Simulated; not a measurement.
CsCl built on the wurtzite prototype (it has left that coordination), relaxed with r2SCAN: space group P6_3/mmc (No. 194), hexagonal; a = 5.939 Å, c = 6.954 Å in the conventional setting, 53.10 Å³ an atom. Cs has 5 Cl at 3.43–3.48 Å; Cl has 5 Cs at 3.43–3.48 Å. One-shot G0W0@PBE in a PAW code on a 6×6×2 mesh (contour deformation, no spin-orbit coupling), from a PBE gap of 4.488 eV over the mesh points (the G0W0 gap is direct on the mesh); the number N of bands summed and the screening cutoff rise together. Spin-unpolarised throughout. Whether this structure exists isn't addressed.

```csv
N,cutoff (eV),1000/N,G0W0 gap (eV)
498,100,2.008,6.987
1180,180,0.847,7.180
```

Problem. Lay a straight line in 1000/N through these rows.

Solution. The slope is -0.1662 eV per unit of 1000/N and the intercept 7.321 eV.

Problem. Predict the gap at N = 2275 (260 eV).

Solution. 7.321 + (-0.1662) × 0.440 = 7.248 eV; the run gives 7.266 eV, +0.018 eV from the line.

Problem. With that run's result added, what limit do the last two rows suggest?

Solution. Their slope is (7.266 − 7.180)/(0.440 − 0.847) = -0.2113, which meets 1/N = 0 at 7.36 eV, against 7.321 eV from the first line. The slope steepens, so 1/N isn't yet asymptotic and the true limit probably lies higher still; the k mesh isn't extrapolated.

Spin-orbit coupling is left out.

Time and hardware: 3 timed runs behind this (inputs of 4 atoms) took 66 s to 8.8 min of wall time each, on one NVIDIA H100 GPU, with 2 threads of AMD EPYC 7R13 (Zen 3). The hosts were shared with other jobs. The program was a development build.
